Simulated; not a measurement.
**Converging the field response of a KBr (001) film**

Which settings does the induced dipole of a KBr (001) film need, and which can be cut?

Main program and level: unnamed code; plane-wave DFT, PBE, built-in PAW, in the first sound run; inputs show where later runs differ.

### 1. The starting structure

The cell holds 10 atoms: 5 K and 5 Br. Its edges and angles: a = 4.667 Å, b = 4.667 Å, c = 31.200 Å, α = 90.0°, β = 90.0°, γ = 90.0°. It derives from KBr (rocksalt KBr). Vacuum lies along c.

### 2. Run, setting first choice

The first choice: the default cutoff of 420 eV, a 6×6×1 mesh, 18 Å of vacuum, 0.1 V/Å and a tight threshold. Each later run changes one input against this one; other functionals and files bring their own cutoffs.

File input.yaml:

```yaml
crystal:
  lattice:
    - [4.66690476, 0.0, 0.0]
    - [0.0, 4.66690476, 0.0]
    - [0.0, 0.0, 31.2]
  atoms:
    - { symbol: K, position: [0.5, 0.5, 0.2884615385] }
    - { symbol: Br, position: [0.0, 0.0, 0.2884615385] }
    - { symbol: K, position: [0.0, 0.0, 0.3942307692] }
    - { symbol: Br, position: [0.5, 0.5, 0.3942307692] }
    - { symbol: K, position: [0.5, 0.5, 0.5] }
    - { symbol: Br, position: [0.0, 0.0, 0.5] }
    - { symbol: K, position: [0.0, 0.0, 0.6057692308] }
    - { symbol: Br, position: [0.5, 0.5, 0.6057692308] }
    - { symbol: K, position: [0.5, 0.5, 0.7115384615] }
    - { symbol: Br, position: [0.0, 0.0, 0.7115384615] }
kpoints:
  mp_grid: { grid: [6, 6, 1] }
hamiltonian:
  xc: pbe
scf:
  occupations: { method: fixed }
  convergence: { dr2_threshold: 1.0e-10 }
efield:
  axis: 3
  dipole_correction: true
  ramp_position: 0.97
  ramp_width: 0.06
  amplitude: 0.1
output:
  write_potential: true
  write_density: true
  volumetric_format: npy
```

Command:

```bash
dft run input.yaml --threads 4 --pin off --max-ram 6144MiB --backend cpu --events-out ev --progress --plain --runs-dir out
```

Numbers of over 12 decimals in the logs are rounded to 6 here.

The program printed:

```text
Engine: dft, x86_64-unknown-linux-gnu
Pseudopotentials: kind: paw
Pseudopotential: K, paw, valence charge 9, recommended cutoff 420 eV (normal), K.paw
Pseudopotential: Br, paw, valence charge 7, recommended cutoff 420 eV (normal), Br.paw
Functional definition: PBE
  parameter kappa = 0.804
  parameter beta = 0.066725
  exchange = pbe_x(kappa = kappa, mu = beta*pi^2/3)
  correlation = pbe_c(beta = beta)
Crystal: 10 atoms, lattice volume = 679.536 Å³
Basis set: ecut = 420 eV, 13201 PW (Γ)
Bands: 50, of which v1, the nominal top of the filled ones, is band 40 counted from 1 (39 counted from 0)
Symmetry: 8 space group operations
k-points: 10 of 36
Non-local potential: K, projectors of the file, l = 0: 3, l = 1: 2, l = 2: 2
Non-local potential: Br, projectors of the file, l = 0: 2, l = 1: 2, l = 2: 2
PAW form: soft (Blöchl's): semilocal exchange-correlation on the pseudo side does not see the compensation charge
PAW one-centre angular grid: K, 110 points (default); XC on 64 Gauss nodes
PAW one-centre angular grid: Br, 110 points (default); XC on 64 Gauss nodes
Initial density: superposition of atomic densities (neutral atoms: chi_scale 0, normalization atom, screened)
Initial wavefunctions: pseudopotential atomic-orbital guess
Functional: x = pbe(κ = 0.804, μ = 0.219515), c = pbe(β = 0.066725)
SCF iter   1: F=—  HF=-21623.553351 eV  |F-HF|=—  |Δ(HF+E_count)|=         —  Δρ=1.43e-2  dr2=4.22e0  ethr=3.10e-3  p=0.196 e·Å  D=5.23e-2 V/Å  ΔV_dip=-1.63 eV  dr2_dipole=4.32e-3  V_vac-E_F(+/−)=9.46/8.22 eV  ⟨swp⟩=6.0  Hψ=1774  notcnv=0  defer=72
efield: sawtooth ramp at fractional position 0.9700 (set: `efield.ramp_position`, or a place that a band, a saddle search or an elastic batch's reference lends), width 0.0600; the density the first Hamiltonian is built on has a dipole p = 0.196 e·Å; the dipole correction subtracts the counter field D = 5.23e-2 V/Å, which shifts the + side's vacuum level by -1.63 eV against the − side's; the planar-averaged density in the ramp window peaks in size at 1.0e-7 e/Å³
preconditioner: auto → Resta (q_TF=auto, 1.910 Å⁻¹)  ε∞=1.7  [insulator: Δε(μ)=5.058 eV  Ē_g=13.800 eV  n_scr=74 (ndim 8)  ℏωp=11.9 eV  f_vac=0.435  ε∞_Penn≈1.7  vacuum switching on, ρ_ref=1.4e-2 e/Å³]
SCF iter   2: F=—  HF=-21622.219405 eV  |F-HF|=—  |Δ(HF+E_count)|=    1.33e0  Δρ=5.48e-3  dr2=4.09e-1  ethr=3.10e-3  p=0.137 e·Å  D=3.66e-2 V/Å  ΔV_dip=-1.14 eV  dr2_dipole=3.80e-5  V_vac-E_F(+/−)=7.56/5.84 eV  ⟨swp⟩=3.4  Hψ=1131  notcnv=0  defer=70  κ⁻¹=1.0e0(r=1)
SCF iter   3: F=—  HF=-21622.202430 eV  |F-HF|=—  |Δ(HF+E_count)|=   1.70e-2  Δρ=2.88e-3  dr2=6.50e-2  ethr=5.11e-4  p=0.130 e·Å  D=3.45e-2 V/Å  ΔV_dip=-1.08 eV  dr2_dipole=1.65e-5  V_vac-E_F(+/−)=6.85/5.05 eV  ⟨swp⟩=3.9  Hψ=676  notcnv=0  defer=81  κ⁻¹=2.1e-2(r=2)
SCF iter   4: F=—  HF=-21622.222653 eV  |F-HF|=—  |Δ(HF+E_count)|=   2.02e-2  Δρ=3.78e-4  dr2=7.49e-4  ethr=8.13e-5  p=0.122 e·Å  D=3.24e-2 V/Å  ΔV_dip=-1.01 eV  dr2_dipole=2.86e-6  V_vac-E_F(+/−)=6.52/4.66 eV  ⟨swp⟩=4.0  Hψ=804  notcnv=0  defer=80  κ⁻¹=6.5e-4(r=3)
SCF iter   5: F=—  HF=-21622.223777 eV  |F-HF|=—  |Δ(HF+E_count)|=   1.12e-3  Δρ=1.68e-4  dr2=1.27e-4  ethr=9.37e-7  p=0.123 e·Å  D=3.28e-2 V/Å  ΔV_dip=-1.02 eV  dr2_dipole=3.03e-8  V_vac-E_F(+/−)=6.51/4.67 eV  ⟨swp⟩=2.4  Hψ=922  notcnv=0  defer=80  κ⁻¹=5.7e-5(r=4)
SCF iter   6: F=—  HF=-21622.224008 eV  |F-HF|=—  |Δ(HF+E_count)|=   2.31e-4  Δρ=2.54e-5  dr2=4.05e-6  ethr=1.59e-7  p=0.124 e·Å  D=3.29e-2 V/Å  ΔV_dip=-1.03 eV  dr2_dipole=2.56e-9  V_vac-E_F(+/−)=6.52/4.68 eV  ⟨swp⟩=3.3  Hψ=870  notcnv=0  defer=80  κ⁻¹=3.5e-6(r=5)
SCF iter   7: F=—  HF=-21622.224348 eV  |F-HF|=—  |Δ(HF+E_count)|=   3.40e-4  Δρ=1.03e-5  dr2=6.10e-7  ethr=5.07e-9  p=0.124 e·Å  D=3.29e-2 V/Å  ΔV_dip=-1.03 eV  dr2_dipole=1.31e-9  V_vac-E_F(+/−)=6.52/4.68 eV  ⟨swp⟩=2.0  Hψ=689  notcnv=0  defer=80  κ⁻¹=3.4e-7(r=6)
SCF iter   8: F=—  HF=-21622.224348 eV  |F-HF|=—  |Δ(HF+E_count)|=   7.05e-7  Δρ=2.53e-6  dr2=2.53e-8  ethr=7.63e-10  p=0.124 e·Å  D=3.29e-2 V/Å  ΔV_dip=-1.03 eV  dr2_dipole=5.15e-11  V_vac-E_F(+/−)=6.52/4.68 eV  ⟨swp⟩=2.0  Hψ=665  notcnv=0  defer=80  κ⁻¹=1.8e-8(r=7)
SCF iter   9: F=—  HF=-21622.224348 eV  |F-HF|=—  |Δ(HF+E_count)|=   3.23e-8  Δρ=8.21e-7  dr2=2.78e-9  ethr=3.16e-11  p=0.124 e·Å  D=3.29e-2 V/Å  ΔV_dip=-1.03 eV  dr2_dipole=1.02e-14  V_vac-E_F(+/−)=6.52/4.68 eV  ⟨swp⟩=2.3  Hψ=698  notcnv=0  defer=80  κ⁻¹=1.8e-9(r=8)
SCF iter  10: F=—  HF=-21622.224348 eV  |F-HF|=—  |Δ(HF+E_count)|=   3.50e-9  Δρ=1.43e-7  dr2=1.12e-10  ethr=3.47e-12  p=0.124 e·Å  D=3.29e-2 V/Å  ΔV_dip=-1.03 eV  dr2_dipole=1.64e-14  V_vac-E_F(+/−)=6.52/4.68 eV  ⟨swp⟩=2.0  Hψ=803  notcnv=0  defer=80  κ⁻¹=2.1e-9(r=8)
SCF iter  11: F=-21622.224348 eV  HF=-21622.224348 eV  |F-HF|=2.55e-11  |Δ(HF+E_count)|=  1.02e-10  Δρ=3.31e-8  dr2=3.61e-12  ethr=1.00e-12  p=0.124 e·Å  D=3.29e-2 V/Å  ΔV_dip=-1.03 eV  dr2_dipole=4.72e-14  V_vac-E_F(+/−)=6.52/4.68 eV  ⟨swp⟩=19.5  Hψ=2746  notcnv=0
SCF 1 converged in 11 iterations: F = -21622.224348 eV  dr2 = 3.61e-12
  greatest PAW one-centre occupation: 0.987 electrons in one spin orbital (limit 2), on the K atom at site 6 (counted from 0), in its partial waves of l = 0
WARN: The output density's exchange-correlation potential varies sharply where the density is thin. Do not read a vacuum level from v_tot or v_xc, or from such a field of the output density. On a cell that repeats whose density bears no net charge and no dipole along the vacuum's axis use v_es (v_loc + v_h of the components); under efield.dipole_correction with no amplitude use v_es + v_field, which holds any externa [...]
SCF converged after 11 iterations
Stability not checked: this state was not tested for a lower state beside it, because the mixer in use, unlike msr1, does not test its closes by its own steps (another_mixer; see scf.mixing.algorithm and scf.lower_state_search)
Free energy (F): -21622.224348 eV
Harris-Foulkes:  -21622.224348 eV  (|F-HF|=2.55e-11)
Internal energy: -21622.224348 eV  (E = F + TS)
E sigma→0 (E₀):  -21622.224348 eV
Fermi energy:    -1.965352 eV
Dipole field:    D = 0.032916 V/Å  (p = 0.123611 e·Å, saw-weighted, corrected)
Work function:   not extracted (applied field tilts the vacuum); planar V_es + V_field profile in the machine report
Levels:          The Fermi level and band energies are counted from a zero that moves with the ramp; work functions are not
--- Per-component energies (eV) ---
  E_band       = -929.308969
  E_kinetic    = 1941.049765
  E_local      = -35990.032960  (includes V_loc(G=0)·N_el)
  E_nonlocal   = 414.126838
  E_hartree    = 17127.342272
  E_xc         = -2002.474910
  E_vxc        = -1347.358363  (∫ρ·V_xc dr)
  E_paw        = -15141.884691  (= ΣΔE_a)
  E_vpaw       = -201.770566  (= ΣTr[D̂ρ^β])
  E_aug_tail   = -0.000019  (compensation charges beyond the density's cutoff)
  E_efield     = -0.010327  (sawtooth field / dipole correction)
  E_vefield    = -0.008292  (∫n·V_field dr)
  E_ewald      = 12029.659684
  E_smearing   = -0.000000  (= −TS)
  E_closure    = 0.000000  (closes the sum)
  Σ components = -21622.224348   (vs F -21622.224348, Δ=0.00e0)
--- Band table (eV; the first three rows and the last of 10) ---
  k-point 0: bands = [... 36 lower, -2.1791, -2.1250, -1.9654, -1.9654, 2.0156, 2.5317, 2.9359, 3.3445, ... 6 higher]
  k-point 1: bands = [... 36 lower, -2.2280, -2.1776, -2.0942, -2.0182, 2.3315, 2.9009, 3.2175, 3.5921, ... 6 higher]
  k-point 2: bands = [... 36 lower, -2.3479, -2.3221, -2.1354, -2.1201, 3.0037, 3.7214, 3.8700, 4.1470, ... 6 higher]
  k-point 9: bands = [... 36 lower, -2.4512, -2.3355, -2.3355, -2.0923, 3.8009, 3.8009, 4.3031, 4.3031, ... 6 higher]
```

The job ended after 9.1 s (4 threads of Intel Xeon Platinum 8375C at 2.90GHz (Ice Lake), shared host; peak memory 1.2 GiB; 34 s of CPU time).

This step gave:

```
gap on the k-mesh                       : 3.981 eV
dipole along the normal                 : 0.1236 e·Å
equivalent conductor thickness p/(ε₀AE) : 10.27 Å
```

Running mean over 3.3 Å of the planar mean, with the applied field; the ramp of the sawtooth is left out. The electron's electrostatic potential energy less the highest filled level by z:

| z (Å) | electron's electrostatic potential energy less the highest filled level (eV) |
| --- | --- |
| 4 | 4.99 |
| 5 | 5.08 |
| 6 | 5.11 |
| 7 | 3.95 |
| 8 | 0.703 |
| 9 | 0.268 |
| 10 | 0.343 |
| 11 | 0.407 |
| 12 | 0.452 |
| 13 | 0.485 |
| 14 | 0.521 |
| 15 | 0.558 |
| 16 | 0.597 |
| 17 | 0.638 |
| 18 | 0.680 |
| 19 | 0.725 |
| 20 | 0.761 |
| 21 | 0.778 |
| 22 | 0.775 |
| 23 | 1.04 |
| 24 | 3.96 |
| 25 | 5.94 |
| 26 | 6.15 |
| 27 | 6.26 |
| 28 | 6.36 |

The dipole corresponds to a conductor 10.270 Å thick.

### 3. Run, box 31.2 Å

Changes to input.yaml since step 2:

```diff
@@ -29,2 +29,4 @@
   amplitude: 0.1
+basis:
+  ecutwfc: "250 eV"
 output:
```

The program printed:

```text
Warning: basis.ecutwfc = 250 eV is below the records' recommended 420 eV, and the density's cutoff is lower with it unless basis.ecutrho_ratio is high enough to keep the records' density cutoff: compare with a run at a higher cutoff
[...]
k-point 0: bands = [... 36 lower, -2.1871, -2.1305, -1.9710, -1.9710, 2.0286, 2.5521, 2.9281, 3.2945, ... 6 higher]
  k-point 1: bands = [... 36 lower, -2.2357, -2.1825, -2.0998, -2.0235, 2.3368, 2.9188, 3.2048, 3.5385, ... 6 higher]
  k-point 2: bands = [... 36 lower, -2.3541, -2.3292, -2.1401, -2.1245, 3.0006, 3.7352, 3.8679, 4.0927, ... 6 higher]
  k-point 9: bands = [... 36 lower, -2.4582, -2.3408, -2.3408, -2.0969, 3.8255, 3.8255, 4.3264, 4.3264, ... 6 higher]
[key lines of the parts left out:]
SCF converged after 11 iterations
Free energy (F): -21620.727188 eV
Fermi energy:    -1.970988 eV
Dipole field:    D = 0.032841 V/Å  (p = 0.123329 e·Å, saw-weighted, corrected)
```

It took 4.4 s on 4 threads; peak memory 0.72 GiB.

The dipole corresponds to a conductor 10.246 Å thick, -0.23 % from the first choice, at 0.48 times its CPU time.

### 4. Single point, box 31.2 Å

Changes to input.yaml since step 3:

```diff
@@ -30,3 +30,3 @@
 basis:
-  ecutwfc: "250 eV"
+  ecutwfc: "330 eV"
 output:
```

The program printed:

```text
[...]
Crystal: 10 atoms, lattice volume = 679.536 Å³
Basis set: ecut = 330 eV, 9205 PW (Γ)
Bands: 50, of which v1, the nominal top of the filled ones, is band 40 counted from 1 (39 counted from 0)
Symmetry: 8 space group operations
k-points: 10 of 36
[...]
k-point 0: bands = [... 36 lower, -2.1790, -2.1250, -1.9655, -1.9655, 2.0159, 2.5328, 2.9339, 3.3352, ... 6 higher]
  k-point 1: bands = [... 36 lower, -2.2279, -2.1777, -2.0943, -2.0183, 2.3311, 2.9020, 3.2151, 3.5821, ... 6 higher]
  k-point 2: bands = [... 36 lower, -2.3478, -2.3220, -2.1355, -2.1202, 3.0024, 3.7219, 3.8692, 4.1381, ... 6 higher]
  k-point 9: bands = [... 36 lower, -2.4512, -2.3355, -2.3355, -2.0925, 3.8021, 3.8021, 4.3043, 4.3043, ... 6 higher]
[key lines of the parts left out:]
SCF converged after 11 iterations
Free energy (F): -21622.195972 eV
Fermi energy:    -1.965495 eV
Dipole field:    D = 0.032914 V/Å  (p = 0.123603 e·Å, saw-weighted, corrected)
```

Elapsed: 6.4 s, on 4 threads; peak memory 0.91 GiB; 24 s of CPU time.

The dipole corresponds to a conductor 10.269 Å thick, -0.01 % from the first choice, at 0.70 times its CPU time.

### 5. Single point, box 31.2 Å (run 2)

Changes to input.yaml since step 4:

```diff
@@ -30,3 +30,3 @@
 basis:
-  ecutwfc: "330 eV"
+  ecutwfc: "600 eV"
 output:
```

The program printed:

```text
[...]
Crystal: 10 atoms, lattice volume = 679.536 Å³
Basis set: ecut = 600 eV, 22713 PW (Γ)
Bands: 50, of which v1, the nominal top of the filled ones, is band 40 counted from 1 (39 counted from 0)
Symmetry: 8 space group operations
k-points: 10 of 36
[...]
k-point 0: bands = [... 36 lower, -2.1791, -2.1251, -1.9655, -1.9655, 2.0151, 2.5313, 2.9364, 3.3485, ... 6 higher]
  k-point 1: bands = [... 36 lower, -2.2280, -2.1777, -2.0943, -2.0184, 2.3309, 2.9006, 3.2182, 3.5965, ... 6 higher]
  k-point 2: bands = [... 36 lower, -2.3479, -2.3221, -2.1355, -2.1203, 3.0031, 3.7208, 3.8704, 4.1509, ... 6 higher]
  k-point 9: bands = [... 36 lower, -2.4511, -2.3356, -2.3356, -2.0925, 3.8009, 3.8009, 4.3031, 4.3031, ... 6 higher]
[key lines of the parts left out:]
SCF converged after 11 iterations
Free energy (F): -21622.228254 eV
Fermi energy:    -1.965526 eV
Dipole field:    D = 0.032918 V/Å  (p = 0.123617 e·Å, saw-weighted, corrected)
```

Run time: 16 s. Hardware: 4 threads; peak memory 1.8 GiB.

The dipole corresponds to a conductor 10.270 Å thick, +0.00 % from the first choice, at 1.7 times its CPU time.

### 6. Run, box 31.2 Å (run 2)

Changes to input.yaml since step 5:

```diff
@@ -17,3 +17,3 @@
 kpoints:
-  mp_grid: { grid: [6, 6, 1] }
+  mp_grid: { grid: [1, 1, 1] }
 hamiltonian:
@@ -29,4 +29,2 @@
   amplitude: 0.1
-basis:
-  ecutwfc: "600 eV"
 output:
```

The program printed:

```text
[...]
Crystal: 10 atoms, lattice volume = 679.536 Å³
Basis set: ecut = 420 eV, 13201 PW (Γ)
Bands: 50, of which v1, the nominal top of the filled ones, is band 40 counted from 1 (39 counted from 0)
Symmetry: 8 space group operations
k-points: 1
[...]
Internal energy: -21615.993756 eV  (E = F + TS)
E sigma→0 (E₀):  -21615.993756 eV
Fermi energy:    -1.638240 eV
Dipole field:    D = 0.035803 V/Å  (p = 0.134453 e·Å, saw-weighted, corrected)
Work function:   not extracted (applied field tilts the vacuum); planar V_es + V_field profile in the machine report
[...]
--- Band table (eV) ---
  k-point 0: bands = [... 36 lower, -1.8812, -1.8732, -1.6382, -1.6382, 2.0581, 2.5430, 2.9693, 3.4075, ... 6 higher]
[key lines of the parts left out:]
SCF converged after 11 iterations
Free energy (F): -21615.993756 eV
```

Run time: 1.4 s. Hardware: 4 threads; peak memory 0.55 GiB; 4.1 s of CPU time.

The dipole corresponds to a conductor 11.171 Å thick, +8.77 % from the first choice, at 0.12 times its CPU time.

### 7. Run, box 31.2 Å (run 3)

Changes to input.yaml since step 6:

```diff
@@ -17,3 +17,3 @@
 kpoints:
-  mp_grid: { grid: [1, 1, 1] }
+  mp_grid: { grid: [2, 2, 1] }
 hamiltonian:
```

The program printed:

```text
[...]
Crystal: 10 atoms, lattice volume = 679.536 Å³
Basis set: ecut = 420 eV, 13201 PW (Γ)
Bands: 50, of which v1, the nominal top of the filled ones, is band 40 counted from 1 (39 counted from 0)
Symmetry: 8 space group operations
k-points: 3 of 4
[...]
--- Band table (eV) ---
  k-point 0: bands = [... 36 lower, -2.1502, -2.0960, -1.9318, -1.9318, 2.0262, 2.5434, 2.9457, 3.3516, ... 6 higher]
  k-point 1: bands = [... 36 lower, -2.3635, -2.3404, -2.1364, -2.1288, 3.7592, 3.9581, 4.4286, 4.5078, ... 6 higher]
  k-point 2: bands = [... 36 lower, -2.4272, -2.3038, -2.3038, -2.0615, 3.8102, 3.8102, 4.3115, 4.3115, ... 6 higher]
[key lines of the parts left out:]
SCF converged after 10 iterations
Free energy (F): -21622.028150 eV
Fermi energy:    -1.931771 eV
Dipole field:    D = 0.033054 V/Å  (p = 0.124131 e·Å, saw-weighted, corrected)
```

Elapsed: 2.3 s, on 4 threads; peak memory 0.88 GiB; 8.2 s of CPU time.

The dipole corresponds to a conductor 10.313 Å thick, +0.42 % from the first choice, at 0.24 times its CPU time.

### 8. Run, box 31.2 Å (run 4)

Changes to input.yaml since step 7:

```diff
@@ -17,3 +17,3 @@
 kpoints:
-  mp_grid: { grid: [2, 2, 1] }
+  mp_grid: { grid: [3, 3, 1] }
 hamiltonian:
```

The program printed:

```text
[...]
Crystal: 10 atoms, lattice volume = 679.536 Å³
Basis set: ecut = 420 eV, 13201 PW (Γ)
Bands: 50, of which v1, the nominal top of the filled ones, is band 40 counted from 1 (39 counted from 0)
Symmetry: 8 space group operations
k-points: 3 of 9
[...]
--- Band table (eV) ---
  k-point 0: bands = [... 36 lower, -2.1767, -2.1226, -1.9625, -1.9625, 2.0166, 2.5328, 2.9368, 3.3452, ... 6 higher]
  k-point 1: bands = [... 36 lower, -2.3456, -2.3198, -2.1329, -2.1173, 3.0043, 3.7221, 3.8712, 4.1478, ... 6 higher]
  k-point 2: bands = [... 36 lower, -2.4549, -2.3600, -2.2602, -2.1062, 3.6673, 4.1016, 4.3745, 4.4871, ... 6 higher]
[key lines of the parts left out:]
SCF converged after 11 iterations
Free energy (F): -21622.214218 eV
Fermi energy:    -1.962480 eV
Dipole field:    D = 0.032924 V/Å  (p = 0.123643 e·Å, saw-weighted, corrected)
```

Elapsed: 3.5 s, on 4 threads; peak memory 0.82 GiB; 13 s of CPU time.

The dipole corresponds to a conductor 10.272 Å thick, +0.03 % from the first choice, at 0.37 times its CPU time.

### 9. Single point, box 31.2 Å (run 3)

Changes to input.yaml since step 8:

```diff
@@ -17,3 +17,3 @@
 kpoints:
-  mp_grid: { grid: [3, 3, 1] }
+  mp_grid: { grid: [12, 12, 1] }
 hamiltonian:
```

The program printed:

```text
[...]
Crystal: 10 atoms, lattice volume = 679.536 Å³
Basis set: ecut = 420 eV, 13201 PW (Γ)
Bands: 50, of which v1, the nominal top of the filled ones, is band 40 counted from 1 (39 counted from 0)
Symmetry: 8 space group operations
k-points: 28 of 144
[...]
k-point 0: bands = [... 36 lower, -2.1791, -2.1250, -1.9654, -1.9654, 2.0156, 2.5317, 2.9359, 3.3445, ... 6 higher]
  k-point 1: bands = [... 36 lower, -2.1924, -2.1125, -2.0212, -1.9797, 2.1031, 2.6305, 3.0108, 3.4113, ... 6 higher]
  k-point 2: bands = [... 36 lower, -2.2280, -2.1776, -2.0942, -2.0182, 2.3315, 2.9009, 3.2175, 3.5921, ... 6 higher]
  k-point 27: bands = [... 36 lower, -2.4512, -2.3355, -2.3355, -2.0923, 3.8009, 3.8009, 4.3031, 4.3031, ... 6 higher]
[key lines of the parts left out:]
SCF converged after 11 iterations
Free energy (F): -21622.224360 eV
Fermi energy:    -1.965358 eV
Dipole field:    D = 0.032916 V/Å  (p = 0.123611 e·Å, saw-weighted, corrected)
```

It took 26 s on 4 threads; peak memory 1.7 GiB; 100 s of CPU time.

The dipole corresponds to a conductor 10.270 Å thick, +0.00 % from the first choice, at 2.9 times its CPU time.

[end of part 1 of 3]

[Logs are printed without paths, hosts, clocks, repeated set-up lines and the standing remarks that a program may print on its own settings, such as how far it seeks lower states.]

[Hosts, paths, dates, database ids (printed as entryN), source tags and the programs' standing remarks are cut or masked in the printed files.]

[Maps of the electrostatic potential energy from the program leave out the sawtooth potential of an applied field or a dipole correction, so their vacuum need not be flat; planar profiles and work functions include it.]
